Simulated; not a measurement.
# ThSO (PbFCl type): exact exchange against the cheap answer (a further series)

How far do hybrid functionals move ThSO (PbFCl type) from its cheap description, and at what price?

Program: an electronic-structure code. Level of theory: DFT at several levels, plane waves, PAW. These are calculated values, not measurements.

1 further run of the same task is left out (set aside as unsound or not needed).

### 1 Starting point

Symmetry: P4/nmm, No. 129, tetragonal system. The conventional cell has a = 3.958 Å, b = 3.958 Å, c = 6.748 Å, α = 90.00°, β = 90.00°, γ = 90.00°. Around Th (site symmetry 4mm) lie 4 O at 2.40 Å and 5 S at 2.95 to 3.00 Å. Around O (site symmetry -4m2) lie 4 Th at 2.40 Å. Around S (site symmetry 4mm) lie 5 Th at 2.95 to 3.00 Å.

As a file:

```xyz
6
Lattice="3.9576 0.0000 0.0000 0.0000 3.9576 0.0000 0.0000 0.0000 6.7483" Properties=species:S:1:pos:R:3 pbc="T T T"
Th    1.9788    0.0000    1.3541
Th    0.0000    1.9788    5.3942
O     0.0000    0.0000    0.0000
O     1.9788    1.9788    0.0000
S     1.9788    0.0000    4.3033
S     0.0000    1.9788    2.4449
```

An earlier run on this cell at PBE gave 2.26 GPa at 17.616 Å³/atom (6×6×4 mesh), gap on the mesh 1.07 eV.

All runs below keep this geometry.

Levels to run, all on a 4×4×2 mesh: HSE06 form (fraction 0.2); HSE06 form (fraction 0.4). Hardware: 8 threads of Arm Neoverse V1, shared host.

An earlier series ran PBE on this mesh: volume 17.616 Å³/atom, pressure 2.29 GPa, gap on the mesh 1.07 eV.

### 2 HSE06 form (fraction 0.2)

input.yaml

```yaml
crystal:
  lattice:
    - [3.9575681301, 0.0, 0.0]
    - [0.0, 3.9575681301, 0.0]
    - [0.0, 0.0, 6.7482612978]
  atoms:
    - { symbol: Th, position: [0.5, 0.0, 0.2006606528] }
    - { symbol: Th, position: [0.0, 0.5, 0.7993393472] }
    - { symbol: O, position: [0.0, 0.0, 0.0] }
    - { symbol: O, position: [0.5, 0.5, 0.0] }
    - { symbol: S, position: [0.5, 0.0, 0.6376951371] }
    - { symbol: S, position: [0.0, 0.5, 0.3623048629] }
basis:
  ecutwfc: 420
  ecutrho_ratio: 4
kpoints:
  mp_grid: { grid: [4, 4, 2] }
hamiltonian:
  xc: { preset: hse06, exx: { coeff: 0.2, omega: 0.20787 } }
scf:
  occupations: { method: gaussian, width: 0.05 }
  n_extra_bands: 15
output:
  forces: true
  stress: true
  eigenvalues: true
  populations: true
  hubbard: { sites: [{ species: Th, l: f }] }
  dos: { projected: true, de: 0.02 }
```

Command:

```console
$ dft run input.yaml --threads 8 --pin off --max-ram 12288MiB --backend cpu --events-out ev --progress --plain --runs-dir out
```

What it wrote:

```text
Warning: output.stress: scf.convergence.dr2_threshold = 1e-7 eV (the SCF's general default) is looser than the 6e-10 eV advised for a printed stress (1e-10 eV for each atom of the cell: 6). What an SCF threshold leaves in a stress goes as its square root, and in the free energy as the threshold itself, and one threshold admits the most on a small cell: of the crystals measured, under no hybrid functional and no lock of the moments, on runs that ended without the residual-converged pass, on stresses that held no estimate of that error, the worst erred by over 100 MPa in a component at 1e-7 eV an atom and by under 5 at 1e-10. Set scf.convergence.dr2_threshold to 6e-10 eV or tighter. The threshold is an SCF's pass mark: one that does not reach it within its budget of iterations ends unconverged, or closes short of it on a stop that the run arms, and scf.convergence.dr2_threshold's page says what that costs each kind of run
Warning: output.stress: scf.exx.energy_threshold = 1e-6 eV is looser than the 6e-8 eV advised for a stress under a hybrid functional (1e-8 eV for each atom of the cell: 6). Every SCF of the exchange loop can meet its threshold on dr2 while the loop round them stops early: no threshold on dr2 bounds what that leaves in the stress. Set scf.exx.energy_threshold to 6e-8 eV or tighter. The threshold is the loop's pass mark: a loop that does not reach it within its budget of cycles ends unconverged, and scf.exx.energy_threshold's page has the law
Warning: RAYON_NUM_THREADS=8 ignored (pool sized by the plan → 8); use --threads N
Th: projections on atomic orbitals take those of the free atom [Xe 4f14 5d10] 5f0 6s2 6p6 6d2 7s2, of charge +0.00 (hamiltonian.pseudopotentials.projection_atoms); the dataset's partial waves leave at most 9.8e-5 of an orbital's norm unspanned inside its sphere
scf.n_extra_bands = 15 over 24 filled bands (N_el = 48.0): the run solves 39 bands
Engine: dft, aarch64-unknown-linux-gnu
Pseudopotentials: kind: paw
Pseudopotential: Th, paw, valence charge 12, recommended cutoff 420 eV (normal), Th.paw
Pseudopotential: O, paw, valence charge 6, recommended cutoff 420 eV (normal), O.paw
Pseudopotential: S, paw, valence charge 6, recommended cutoff 420 eV (normal), S.paw
Functional definition: unnamed
  parameter a_1 = 0.2
  parameter omega_1 = 0.20787/angstrom
  exchange = pbe_x + (-a_1)*pbe_x_sr(omega_1) + a_1*exact_x_sr(omega_1)
  correlation = pbe_c
Crystal: 6 atoms, lattice volume = 105.694 Å³
Basis set: ecut = 420 eV, 2079 PW (Γ), exchange–correlation on 54×54×96 points (8 copies of the dense FFT grid, shifted against one another)
Bands: 39, of which v1, the nominal top of the filled ones, is band 24 counted from 1 (23 counted from 0)
Symmetry: 16 space group operations
Space group: P4/nmm (ITA 129), of the structure as read, at distance tolerance 4.7e-5 Å
k-points: 12 of 32
Non-local potential: Th, projectors of the file, l = 0: 3, l = 1: 2, l = 2: 2, l = 3: 3
Non-local potential: O, projectors of the file, l = 0: 2, l = 1: 2, l = 2: 1
Non-local potential: S, projectors of the file, l = 0: 2, l = 1: 2, l = 2: 2
PAW form: soft (Blöchl's): semilocal exchange-correlation on the pseudo side does not see the compensation charge
PAW frozen core: Th, regenerated for the run's functional, and the local potential with it (the file was generated under x = pbe(κ = 0.804, μ = 0.2195149727645171), c = pbe(β = 0.06672455060314922))
PAW frozen core: O, regenerated for the run's functional, and the local potential with it (the file was generated under x = pbe(κ = 0.804, μ = 0.2195149727645171), c = pbe(β = 0.06672455060314922))
PAW frozen core: S, regenerated for the run's functional, and the local potential with it (the file was generated under x = pbe(κ = 0.804, μ = 0.2195149727645171), c = pbe(β = 0.06672455060314922))
PAW one-centre angular grid: Th, 590 points (default); XC on 64 Gauss nodes
PAW one-centre angular grid: O, 110 points (default); XC on 96 Gauss nodes
PAW one-centre angular grid: S, 110 points (default); XC on 64 Gauss nodes
Initial density: superposition of atomic densities (neutral atoms: chi_scale 0, normalization atom), corrected by the library's trained network
Initial wavefunctions: pseudopotential atomic-orbital guess
Functional: x = pbe(κ = 0.804, μ = 0.2195149727645171), c = pbe(β = 0.06672455060314922), warm-up for x = pbe(κ = 0.804, μ = 0.2195149727645171) + 0.2 (exact − pbe) at short range (hse, ω = 0.20787 Å⁻¹), c = pbe(β = 0.06672455060314922)
SCF iter   1: F=—  HF=-29419.536079 eV  |F-HF|=—  |Δ(HF+E_count)|=         —  Δρ=4.68e-3  dr2=7.46e-3  ethr=1.77e-3  ⟨swp⟩=6.9  Hψ=2187  notcnv=0
preconditioner: auto → none  [insulator: Δε(μ)=1.074 eV  Ē_g=12.428 eV  σ=0.050 eV  W_gap=1.00  n_scr=20 (ndim 8)  ℏωp=24.0 eV  f_vac=0.000  D(μ)=0.00/eV (n_scr^D=0)]
SCF iter   2: F=—  HF=-29419.548390 eV  |F-HF|=—  |Δ(HF+E_count)|=   1.23e-2  Δρ=2.43e-3  dr2=1.78e-3  ethr=1.55e-5  ⟨swp⟩=5.5  Hψ=1673  notcnv=0  defer=1
SCF iter   3: F=—  HF=-29419.551024 eV  |F-HF|=—  |Δ(HF+E_count)|=   2.63e-3  Δρ=8.58e-4  dr2=2.79e-4  ethr=3.72e-6  ⟨swp⟩=3.2  Hψ=937  notcnv=0  defer=1
SCF iter   4: F=-29419.551387 eV  HF=-29419.551417 eV  |F-HF|=2.96e-5  |Δ(HF+E_count)|=   3.92e-4  Δρ=1.81e-4  dr2=4.57e-5  ethr=5.80e-7  ⟨swp⟩=3.0  Hψ=997  notcnv=0
SCF 1 stopped early in 4 iterations: F = -29419.551387 eV  dr2 = 4.57e-5
Initial density: handed on by an earlier stage of this run
Initial wavefunctions: those handed on with the density
Functional: x = pbe(κ = 0.804, μ = 0.2195149727645171) + 0.2 (exact − pbe) at short range (hse, ω = 0.20787 Å⁻¹), c = pbe(β = 0.06672455060314922)
Exchange kernel: α = 0.2000, screened, ω = 0.2079 Å⁻¹, Wigner–Seitz truncation, v(0) = 1025.7405 eV·Å³, q-mesh 4×4×2, nearest image of the exchange supercell L = 13.50 Å, pair-density grid 20×20×32, without the augmentation charges, whose exchange is taken in its separable form by FFT convolution over the k-point mesh (sized by the pseudopotential files, 27×27×48 at the most), smooth part of the exact exchange by density-matrix convolution
Frozen-core exchange: fock
SCF iter   1: F=—  HF=-29424.427857 eV  |F-HF|=—  |Δ(HF+E_count)|=         —  Δρ=9.80e-3  dr2=1.99e-1  ethr=9.53e-7  ⟨swp⟩=13.2  Hψ=3345  notcnv=0
preconditioner: auto → none  [insulator: Δε(μ)=1.917 eV  Ē_g=14.667 eV  σ=0.050 eV  W_gap=1.00  n_scr=20 (ndim 8)  ℏωp=24.0 eV  f_vac=0.000  D(μ)=0.00/eV (n_scr^D=0)]
SCF iter   2: F=—  HF=-29424.375302 eV  |F-HF|=—  |Δ(HF+E_count)|=   5.26e-2  Δρ=8.23e-3  dr2=6.87e-2  ethr=9.53e-7  ⟨swp⟩=6.8  Hψ=2276  notcnv=0
SCF iter   3: F=—  HF=-29424.361996 eV  |F-HF|=—  |Δ(HF+E_count)|=   1.33e-2  Δρ=1.78e-3  dr2=5.25e-3  ethr=9.53e-7  ⟨swp⟩=5.6  Hψ=1821  notcnv=0
SCF iter   4: F=—  HF=-29424.375564 eV  |F-HF|=—  |Δ(HF+E_count)|=   1.36e-2  Δρ=1.30e-3  dr2=2.27e-3  ethr=9.53e-7  ⟨swp⟩=5.0  Hψ=1736  notcnv=0
SCF iter   5: F=—  HF=-29424.374915 eV  |F-HF|=—  |Δ(HF+E_count)|=   6.49e-4  Δρ=4.28e-4  dr2=1.12e-4  ethr=9.53e-7  ⟨swp⟩=4.1  Hψ=1283  notcnv=0
SCF iter   6: F=—  HF=-29424.375130 eV  |F-HF|=—  |Δ(HF+E_count)|=   2.15e-4  Δρ=2.90e-4  dr2=1.45e-4  ethr=2.02e-7  ⟨swp⟩=4.6  Hψ=1231  notcnv=0
iter 7 solved again at ethr=2.20e-9 eV; its pass at ethr=2.02e-7 eV (dr2=1.06e-6 eV) is discarded
SCF iter   7: F=-29424.375094 eV  HF=-29424.375096 eV  |F-HF|=1.53e-6  |Δ(HF+E_count)|=   3.42e-5  Δρ=3.98e-5  dr2=2.62e-6  ethr=2.20e-9  ⟨swp⟩=5.1  Hψ=2583  notcnv=0  defer=2
eigensolver tolerance schedule calibrated: the retry pair's looser diagonalisation under-reported the residual by θ = 0.39 (0.20/decade); ethr = c·dr2/N_el runs at the constant in force after the calibration composes with the one it found (an armed cap, an earlier calibration), c = 2.6e-2
SCF 2 stopped early in 7 iterations: F = -29424.375094 eV  dr2 = 2.62e-6
  Residual-converged pass: ⟨swp⟩=3.8  Hψ=1072  notcnv=0  max |occ|·‖R‖ = 6.5e-6 eV (tolerance 6.7e-6 eV)  dr2=2.68e-6  dr2_onsite=1.30e-7  max |Δocc| = 4.3e-146
hybrid outer 1: dexx = +1.527e-2 eV, tail = 2.14e-5 eV
Exchange kernel: α = 0.2000, screened, ω = 0.2079 Å⁻¹, Wigner–Seitz truncation, v(0) = 1025.7405 eV·Å³, q-mesh 4×4×2, nearest image of the exchange supercell L = 13.50 Å, pair-density grid 20×20×32, without the augmentation charges, whose exchange is taken in its separable form by FFT convolution over the k-point mesh (sized by the pseudopotential files, 27×27×48 at the most), smooth part of the exact exchange by density-matrix convolution
Frozen-core exchange: fock
SCF iter   1: F=—  HF=-29424.374707 eV  |F-HF|=—  |Δ(HF+E_count)|=         —  Δρ=5.87e-5  dr2=5.22e-6  ethr=2.23e-7  ⟨swp⟩=7.4  Hψ=1527  notcnv=0
preconditioner: auto → none  [insulator: Δε(μ)=1.789 eV  Ē_g=14.382 eV  σ=0.050 eV  W_gap=1.00  n_scr=20 (ndim 8)  ℏωp=24.0 eV  f_vac=0.000  D(μ)=0.00/eV (n_scr^D=0)]
SCF iter   2: F=—  HF=-29424.374705 eV  |F-HF|=—  |Δ(HF+E_count)|=   1.30e-6  Δρ=1.21e-5  dr2=1.21e-7  ethr=2.77e-9  ⟨swp⟩=4.2  Hψ=1181  notcnv=0
SCF iter   3: F=—  HF=-29424.374706 eV  |F-HF|=—  |Δ(HF+E_count)|=   5.79e-7  Δρ=7.64e-6  dr2=8.90e-8  ethr=4.10e-11  ⟨swp⟩=6.7  Hψ=1988  notcnv=0  defer=4
SCF iter   4: F=-29424.374706 eV  HF=-29424.374706 eV  |F-HF|=5.97e-10  |Δ(HF+E_count)|=   2.27e-8  Δρ=9.21e-7  dr2=1.12e-9  ethr=4.10e-11  ⟨swp⟩=4.8  Hψ=1110  notcnv=0
SCF 3 converged in 4 iterations: F = -29424.374706 eV  dr2 = 1.12e-9
  Residual-converged pass: ⟨swp⟩=4.0  Hψ=1088  notcnv=0  max |occ|·‖R‖ = 7.6e-7 eV (tolerance 7.7e-7 eV)  dr2=1.21e-9  dr2_onsite=5.20e-11  max |Δocc| = 3.6e-149
hybrid outer 2: dexx = +6.465e-7 eV, tail = 5.29e-9 eV, Δε = 1.71e-3 eV (about 2.83e-5 eV left of the loop's levels), ΔF = 3.34e-3 eV/Å (tail 4.06e-4)
hybrid SCF converged: 2 outer / 11 inner (+4 warm-up), last move |dexx| = 6.47e-7 eV, tail = 5.29e-9 eV
Stability not checked: this state was not tested for a lower state beside it, because the functional holds exact exchange (a hybrid, or Hartree-Fock), whose exchange loop this test does not read (fock_operator; see scf.lower_state_search)
Free energy (F): -29424.374706 eV
Frozen-core exchange: fock
Harris-Foulkes:  -29424.374706 eV  (|F-HF|=5.97e-10)
Internal energy: -29424.374706 eV  (E = F + TS)
E sigma→0 (E₀):  -29424.374706 eV
Fermi energy:    12.849929 eV
--- Per-component energies (eV) ---
  E_band       = 1.021706
  E_kinetic    = 1024.085077
  E_local      = -1712.532286  (includes V_loc(G=0)·N_el)
  E_nonlocal   = 460.816321
  E_hartree    = 591.892799
  E_xc         = -941.356231
  E_vxc        = -610.817482  (∫ρ·V_xc dr)
  E_exx        = -86.538852  (= α·E_x^exact, valence–valence)
  E_paw        = -25714.006829  (= ΣΔE_a)
  E_vpaw       = -171.241497  (= ΣTr[D̂ρ^β])
  E_aug_tail   = 0.004843  (compensation charges beyond the density's cutoff)
  E_ewald      = -3046.150028
  E_core_change = -0.589519  (= ΣΔE_core)
  E_smearing   = -0.000000  (= −TS)
  E_closure    = -0.000001  (closes the sum)
  Σ components = -29424.374706   (vs F -29424.374706, Δ=-3.64e-12)
--- Forces (eV/Å), atoms counted from 1 ---
  atom   1  Th     0.00000000     0.00000000    -0.17737357
  atom   2  Th     0.00000000     0.00000000     0.17737357
  atom   3  O      0.00000000     0.00000000     0.00000000
  atom   4  O      0.00000000     0.00000000     0.00000000
  atom   5  S      0.00000000     0.00000000     0.01323413
  atom   6  S      0.00000000     0.00000000    -0.01323413
  max |Σ_I F_I| component: 1.73e-18 eV/Å
--- Stress (GPa, compression-positive) ---
        0.202084       0.000000       0.000000
        0.000000       0.202084       0.000000
        0.000000       0.000000       0.236989
  P = ⅓ Tr σ = 0.2137 GPa (2.137 kbar)
--- Band table (eV; the first three rows and the last of 12) ---
  k-point 0: bands = ["-28.4506", "-28.3521", "-9.4518", "-7.4917", "-5.6067", "-5.6067", "-5.2206", "-5.1389", "-5.1389", "-4.1763", "-0.2702", "-0.1716", "6.7121", "6.7175", "6.8381", "6.8381", "8.4397", "8.4397", "8.7364", "9.9433", "9.9433", "11.8923", "11.9547", "11.9547", "13.7442", "15.4678", "16.3482", "16.4360", "16.4744", "16.5310", "16.5310", "16.7575", "17.0382", "17.1089", "17.1089", "17.2833", "17.6771", "17.6771", "17.6814"]
  k-point 1: bands = ["-28.4472", "-28.3556", "-9.4259", "-7.4916", "-5.6382", "-5.5821", "-5.5821", "-5.1674", "-5.1674", "-3.5448", "-0.6742", "0.0373", "6.2181", "6.6957", "6.9487", "6.9487", "8.1554", "8.1554", "9.8031", "10.5420", "10.5420", "10.6243", "11.4410", "11.4410", "14.5461", "14.6078", "16.3787", "16.3879", "16.5436", "16.6393", "16.6393", "16.8641", "17.1615", "17.2314", "17.2314", "17.4415", "17.4594", "17.4594", "17.6794"]
  k-point 2: bands = ["-28.4192", "-28.3492", "-9.4239", "-8.3544", "-5.7397", "-5.4918", "-5.2617", "-5.1559", "-5.0203", "-3.6080", "-0.3061", "0.1680", "6.5506", "6.9833", "7.0288", "7.1424", "7.9909", "8.6275", "9.3603", "9.6603", "9.7440", "10.4176", "11.0118", "11.3675", "15.0481", "15.7894", "16.2884", "16.5328", "16.7142", "16.7554", "16.9565", "17.0323", "17.0847", "17.0877", "17.2757", "17.4583", "17.5077", "17.6438", "17.7005"]
  k-point 11: bands = ["-28.3334", "-28.3334", "-9.4607", "-9.4607", "-5.8255", "-5.8255", "-5.6649", "-5.6649", "-3.4274", "-3.4274", "-0.2557", "-0.2557", "6.2351", "6.2351", "7.9589", "7.9589", "8.6544", "8.6544", "8.9318", "8.9318", "10.7406", "10.7406", "10.9193", "10.9193", "16.4117", "16.4117", "16.4583", "16.4583", "16.6176", "16.6176", "17.0605", "17.0605", "17.3067", "17.3067", "17.5046", "17.5046", "17.7342", "17.7342", "19.1333"]
--- Löwdin populations: 6 sites ---
  site symbol       q [e]
     0     Th     11.0490
     1     Th     11.0490
     2      O      6.5329
     3      O      6.5329
     4      S      6.3441
     5      S      6.3441
  spilling = 0.003081 (of n_electrons = 48.000000)
--- Occupation matrices: 2 shells (Löwdin-built; ε = 2.00e-2, provisional) ---
  Th0 f_5F: site group C4v (4mm)
  Th0 f_5F -      Tr n = 0.3030  λ = 0.027 0.027 0.040 0.040 0.049 0.059 0.060  [7× z3 0.14 E(0.57)]
  Th1 f_5F: site group C4v (4mm)
  Th1 f_5F -      Tr n = 0.3030  λ = 0.027 0.027 0.040 0.040 0.049 0.059 0.060  [7× z3 0.14 E(0.57)]
  Tr n, λ and their labels are of the run-group-symmetrised matrices; stabiliser: 32 of 32 elements of G0×{1,Θ} (closed), max defect 1.8e-16 at τ = 4.2e-3
```

Wall time 12 s (8 threads of Arm Neoverse V1, shared host); peak memory 1.6 GiB.

In short: volume 17.616 Å³/atom, pressure 0.21 GPa, gap on the mesh 1.79 eV.

States per cell in windows of 1 eV (zero at the valence-band top), total and by projection:

| from | to | total | Th 5f | O 2p | S 3p | Th 6d |
| --- | --- | --- | --- | --- | --- | --- |
| -7 | -6 | 0.00 | 0.00 | 0.00 | 0.00 | 0.00 |
| -6 | -5 | 3.27 | 0.08 | 1.83 | 0.37 | 0.68 |
| -5 | -4 | 5.86 | 0.21 | 3.65 | 0.57 | 1.06 |
| -4 | -3 | 3.74 | 0.20 | 2.13 | 0.85 | 0.34 |
| -3 | -2 | 3.77 | 0.20 | 0.87 | 2.14 | 0.33 |
| -2 | -1 | 5.60 | 0.31 | 0.58 | 3.91 | 0.56 |
| -1 | 0 | 1.75 | 0.09 | 0.20 | 1.28 | 0.11 |
| 0 | 1 | 0.00 | 0.00 | 0.00 | 0.00 | 0.00 |
| 1 | 2 | 0.00 | 0.00 | 0.00 | 0.00 | 0.00 |
| 2 | 3 | 0.18 | 0.08 | 0.00 | 0.00 | 0.08 |
| 3 | 4 | 1.81 | 1.01 | 0.04 | 0.04 | 0.59 |
| 4 | 5 | 11.70 | 8.61 | 0.13 | 0.14 | 2.17 |

(Continued in part 2 of 2.)
